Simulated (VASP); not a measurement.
# Li16PO7 (a cell with a defect) in VASP: electric field gradients with r2SCAN

Aim: the electric field gradients of Li16PO7 (a cell with a defect) with r2SCAN.

All numbers are computed with VASP 6.6.1; they aren't measurements. Logs are shortened: lines on timing, memory, paths and dates and some standing lists are left out, and cuts for length are marked.

**1. Starting point**

The cell holds a defect, 24 atoms: a = 6.581 Å, b = 6.581 Å, c = 6.581 Å, α = 60.00°, β = 60.00°, γ = 60.00°.

**2. Electric field gradients, r2SCAN**

The input, POSCAR:

```
Li16PO7
1.0
    0.0000000000      4.6537087638      4.6537087638
    4.6537087638      0.0000000000      4.6537087638
    4.6537087638      4.6537087638      0.0000000000
Li P O
16 1 7
Direct
    0.3767814080      0.3767814080      0.3767814080
    0.3767814080      0.3767814080      0.8696557759
    0.3767814080      0.8696557759      0.3767814080
    0.4032115211      0.8655961596      0.8655961596
    0.8696557759      0.3767814080      0.3767814080
    0.8655961596      0.4032115211      0.8655961596
    0.8655961596      0.8655961596      0.4032115211
    0.8655961596      0.8655961596      0.8655961596
    0.1344038404      0.1344038404      0.1344038404
    0.1344038404      0.1344038404      0.5967884789
    0.1344038404      0.5967884789      0.1344038404
    0.1303442241      0.6232185920      0.6232185920
    0.5967884789      0.1344038404      0.1344038404
    0.6232185920      0.1303442241      0.6232185920
    0.6232185920      0.6232185920      0.1303442241
    0.6232185920      0.6232185920      0.6232185920
    0.0000000000      0.0000000000      0.0000000000
    0.0000000000      0.0000000000      0.5000000000
    0.0000000000      0.5000000000      0.0000000000
    0.0000000000      0.5000000000      0.5000000000
    0.5000000000      0.0000000000      0.0000000000
    0.5000000000      0.0000000000      0.5000000000
    0.5000000000      0.5000000000      0.0000000000
    0.5000000000      0.5000000000      0.5000000000
```

The input, INCAR.step1:

```
PREC     = Accurate       # precision mode
ENCUT    = 520            # plane-wave cutoff, eV
ISMEAR   = -1             # smearing method
SIGMA    = 0.01           # smearing width, eV
LREAL    = Auto         
LASPH    = T              # aspherical terms in the spheres
NELM     = 100            # most SCF steps
NELECT   = 96.0         
NBANDS   = 66             # bands
GGA      = PE             # functional
ALGO     = Normal         # electronic algorithm
EDIFF    = 1E-4           # SCF threshold, eV
LWAVE    = T              # write WAVECAR
LCHARG   = F              # write CHGCAR
```

The input, INCAR.step2:

```
PREC     = Accurate       # precision mode
ENCUT    = 520            # plane-wave cutoff, eV
EDIFF    = 1E-8           # SCF threshold, eV
ISMEAR   = -1             # smearing method
SIGMA    = 0.01           # smearing width, eV
LREAL    = Auto         
LASPH    = T              # aspherical terms in the spheres
NELM     = 100            # most SCF steps
ALGO     = Normal         # electronic algorithm
ISIF     = 2              # what is computed and relaxed
LWAVE    = F              # write WAVECAR
LCHARG   = F              # write CHGCAR
METAGGA  = R2SCAN         # meta-GGA
LMIXTAU  = T            
LEFG     = T            
NELECT   = 96.0         
NBANDS   = 66             # bands
ISTART   = 1
```

The input, KPOINTS:

```
Automatic mesh
0
Gamma
  4 4 4
```

Potentials or basis: VASP PAW PBE potentials, release 64 (Li_sv, P, O).

Launch:

```bash
cat potpaw_PBE.64/Li_sv/POTCAR potpaw_PBE.64/P/POTCAR potpaw_PBE.64/O/POTCAR > POTCAR
cp INCAR.step1 INCAR
mpirun -np 1 vasp_std > vasp.out
cp INCAR.step2 INCAR
mpirun -np 1 vasp_std > vasp.out
```

OUTCAR:

```text
PREC = Accurate
   ENCUT = 520
   EDIFF = 1E-8
   ISMEAR = -1
   LREAL = Auto
   LASPH = T
   NELM = 100
   ISIF = 2
   METAGGA = R2SCAN
   NELECT = 96.0
   ISTART = 1

 ion  position               nearest neighbor table
   1  0.377  0.377  0.377-  24 1.99  22 2.02  23 2.02  20 2.02  11 2.26  13 2.26  10 2.26  14 2.29
                            15 2.29  12 2.29
   2  0.377  0.377  0.870-  24 1.99  21 2.02  19 2.02  23 2.02   9 2.26  11 2.26  13 2.26  12 2.29
                            14 2.29  16 2.29
   3  0.377  0.870  0.377-  24 1.99  21 2.02  18 2.02  22 2.02   9 2.26  10 2.26  13 2.26  12 2.29
                            15 2.29  16 2.29
   4  0.403  0.866  0.866-  22 1.97  23 1.97  21 1.97  17 2.17  16 2.26  15 2.26  14 2.26  11 2.50
                            10 2.50   9 2.50
   5  0.870  0.377  0.377-  24 1.99  19 2.02  18 2.02  20 2.02   9 2.26  10 2.26  11 2.26  14 2.29
                            15 2.29  16 2.29
   6  0.866  0.403  0.866-  20 1.97  23 1.97  19 1.97  17 2.17  16 2.26  15 2.26  12 2.26  10 2.50
                            13 2.50   9 2.50
   7  0.866  0.866  0.403-  20 1.97  22 1.97  18 1.97  17 2.17  16 2.26  14 2.26  12 2.26  11 2.50
                            13 2.50   9 2.50
   8  0.866  0.866  0.866-  18 1.97  19 1.97  21 1.97  17 2.17  14 2.26  15 2.26  12 2.26  11 2.50
                            10 2.50  13 2.50
   9  0.134  0.134  0.134-  18 1.97  19 1.97  21 1.97  17 2.17   3 2.26   5 2.26   2 2.26   6 2.50
[... 27 lines left out ...]
  23  0.500  0.500  0.000-   4 1.97   6 1.97  11 1.97  13 1.97   1 2.02  16 2.02  15 2.02   2 2.02

  24  0.500  0.500  0.500-   2 1.99   3 1.99   5 1.99  12 1.99  14 1.99  15 1.99   1 1.99  16 1.99

  LATTYP: Found a face centered cubic cell.
 ALAT       =     9.3074175276

  Lattice vectors:

 A1 = (   0.0000000000,   4.6537087638,   4.6537087638)
 A2 = (   4.6537087638,   0.0000000000,   4.6537087638)
 A3 = (   4.6537087638,   4.6537087638,   0.0000000000)

Analysis of symmetry for initial positions (statically):
=====================================================================
 Subroutine PRICEL returns:
 Original cell was already a primitive cell.

 Routine SETGRP: Setting up the symmetry group for a
 face centered cubic supercell.

 Subroutine GETGRP returns: Found 48 space group operations
 (whereof 48 operations were pure point group operations)
 out of a pool of 48 trial point group operations.

The static configuration has the point symmetry O_h .

[... 705 lines left out ...]
  -------------------------------------------------------------------------------------
  Total       15.5335118     15.5335118     15.5335118     -0.0000000     -0.0000000      0.0000000
  in kB      123.4674942    123.4674942    123.4674942     -0.0000000     -0.0000000      0.0000000
  external PRESSURE =     123.4674942 kB  Pullay stress =       0.0000000 kB

 VOLUME and BASIS-vectors are now :
 -----------------------------------------------------------------------------
  energy-cutoff  :      520.00
  volume of cell :      201.57
      direct lattice vectors                 reciprocal lattice vectors
     0.000000000  4.653708764  4.653708764    -0.107441188  0.107441188  0.107441188
     4.653708764  0.000000000  4.653708764     0.107441188 -0.107441188  0.107441188
     4.653708764  4.653708764  0.000000000     0.107441188  0.107441188 -0.107441188

 POSITION                                       TOTAL-FORCE (eV/Angst)
 -----------------------------------------------------------------------------------
      3.50686      3.50686      3.50686        -0.000314     -0.000314     -0.000314
      5.80056      5.80056      3.50686         0.000314      0.000314     -0.000314
      5.80056      3.50686      5.80056         0.000314     -0.000314      0.000314
      8.05646      5.90466      5.90466        -0.050617      0.050617      0.050617
      3.50686      5.80056      5.80056        -0.000314      0.000314      0.000314
      5.90466      8.05646      5.90466         0.050617     -0.050617      0.050617
[... 16 lines left out ...]
      2.32685      2.32685      4.65371        -0.000000      0.000000      0.000000
      4.65371      4.65371      4.65371         0.000000      0.000000     -0.000000
 -----------------------------------------------------------------------------------
    total drift:                                0.000000      0.000000      0.000000

  FREE ENERGIE OF THE ION-ELECTRON SYSTEM (eV)
  ---------------------------------------------------
  free  energy   TOTEN  =      -126.0571155756 eV

  energy  without entropy=     -126.0571155756  energy(sigma->0) =     -126.05711558

 Electric field gradients (V/A^2)
---------------------------------------------------------------------
 ion       V_xx      V_yy      V_zz      V_xy      V_xz      V_yz
---------------------------------------------------------------------
   1      -0.000     0.000    -0.000     0.304     0.304     0.304
   2       0.001     0.001    -0.001     0.303    -0.299    -0.299
   3       0.001    -0.001     0.001    -0.299     0.303    -0.299
   4      -0.001     0.001     0.001    -0.294    -0.294     0.299
   5      -0.001     0.001     0.001    -0.299    -0.299     0.303
   6       0.001    -0.001     0.001    -0.294     0.299    -0.294
[... 16 lines left out ...]
  23     -11.188   -11.188    22.376    25.203     0.001     0.001
  24       0.000     0.000    -0.000     0.001     0.001     0.001
---------------------------------------------------------------------

 Electric field gradients after diagonalization (V/A^2)
 (convention: |V_zz| > |V_xx| > |V_yy|)
----------------------------------------------------------------------
 ion       V_xx      V_yy      V_zz     asymmetry (V_yy - V_xx)/ V_zz
----------------------------------------------------------------------
   1      -0.304    -0.304     0.609       0.000
   2      -0.302    -0.298     0.600       0.007
   3      -0.302    -0.298     0.600       0.007
   4      -0.298    -0.294     0.592       0.008
   5      -0.302    -0.298     0.600       0.007
   6      -0.298    -0.294     0.592       0.008
[... 16 lines left out ...]
  23      22.376    14.015   -36.391       0.230
  24      -0.001    -0.001     0.001       0.000
----------------------------------------------------------------------

           NMR quadrupolar parameters

 Cq : quadrupolar parameter    Cq=e*Q*V_zz/h
 eta: asymmetry parameters     (V_yy - V_xx)/ V_zz
 Q  : nuclear electric quadrupole moment in mb (millibarn)
----------------------------------------------------------------------
 ion       Cq(MHz)       eta       Q (mb)
----------------------------------------------------------------------
   1       0.001       0.000       1.000
   2       0.001       0.007       1.000
   3       0.001       0.007       1.000
   4       0.001       0.008       1.000
   5       0.001       0.007       1.000
   6       0.001       0.008       1.000
[... 16 lines left out ...]
  23      -0.088       0.230       1.000
  24       0.000       0.000       1.000
----------------------------------------------------------------------
```

OUTCAR.step1:

```text
PREC = Accurate
   ENCUT = 520
   ISMEAR = -1
   LREAL = Auto
   LASPH = T
   NELM = 100
[... 802 lines left out ...]
      5.90466      8.05646      5.90466         0.012933     -0.012933      0.012933
[... 16 lines left out ...]
      2.32685      2.32685      4.65371        -0.000000      0.000000     -0.000000
      4.65371      4.65371      4.65371        -0.000000      0.000000     -0.000000
 -----------------------------------------------------------------------------------
    total drift:                                0.000000      0.000000      0.000000

  FREE ENERGIE OF THE ION-ELECTRON SYSTEM (eV)
  ---------------------------------------------------
  free  energy   TOTEN  =      -103.8563941161 eV

  energy  without entropy=     -103.8563941161  energy(sigma->0) =     -103.85639412
```

Run time: 13 min. Hardware: 1 thread of Intel Xeon Platinum 8488C (Sapphire Rapids), shared host; peak memory 0.42 GiB.

Results:

```
Free energy            : -126.0571 eV
Largest force          : 0.088 eV/Å
Band gap on the k mesh : 2.19 eV, direct
```

Forces in eV/Å, atoms in the order of the input:
```
Li   0.000  0.000  0.000
Li   0.000  0.000  0.000
Li   0.000  0.000  0.000
Li  -0.051  0.051  0.051
Li   0.000  0.000  0.000
Li   0.051 -0.051  0.051
Li   0.051  0.051 -0.051
Li  -0.051 -0.051 -0.051
Li   0.051  0.051  0.051
Li  -0.051 -0.051  0.051
Li  -0.051  0.051 -0.051
Li   0.000  0.000  0.000
Li   0.051 -0.051 -0.051
Li   0.000  0.000  0.000
Li   0.000  0.000  0.000
Li   0.000  0.000  0.000
P    0.000  0.000  0.000
O    0.000  0.000  0.000
O    0.000  0.000  0.000
O    0.000  0.000  0.000
O    0.000  0.000  0.000
O    0.000  0.000  0.000
O    0.000  0.000  0.000
O    0.000  0.000  0.000
```

Electric field gradients, principal values (V/Å²):
```tsv
atom	Vxx	Vyy	Vzz
1 Li	-0.304	-0.304	0.609
2 Li	-0.298	-0.302	0.600
3 Li	-0.298	-0.302	0.600
4 Li	-0.294	-0.298	0.592
5 Li	-0.298	-0.302	0.600
6 Li	-0.294	-0.298	0.592
7 Li	-0.294	-0.298	0.592
8 Li	-0.300	-0.300	0.600
9 Li	-0.300	-0.300	0.600
10 Li	-0.294	-0.298	0.592
11 Li	-0.294	-0.298	0.592
12 Li	-0.298	-0.302	0.600
13 Li	-0.294	-0.298	0.592
14 Li	-0.298	-0.302	0.600
15 Li	-0.298	-0.302	0.600
16 Li	-0.304	-0.304	0.609
17 P	-0.001	0.001	0.001
18 O	14.015	22.376	-36.391
19 O	14.015	22.376	-36.391
20 O	14.015	22.376	-36.391
21 O	14.015	22.376	-36.391
22 O	14.015	22.376	-36.391
23 O	14.015	22.376	-36.391
24 O	-0.001	-0.001	0.001
```

Caveat: the cell carries a net charge on a neutralising background, which shifts energy and pressure; the cell is charged against a uniform background, so pressure and absolute levels hang on convention; the cutoff is under 1.25 times the usual one of these potentials, so pressure, stress and relaxed cells hold a basis-set (Pulay) error; the PAW data sets were made with another functional, which shifts forces and pressure a little. r2SCAN opens gaps a little over a GGA but as a rule still falls short of measured ones.
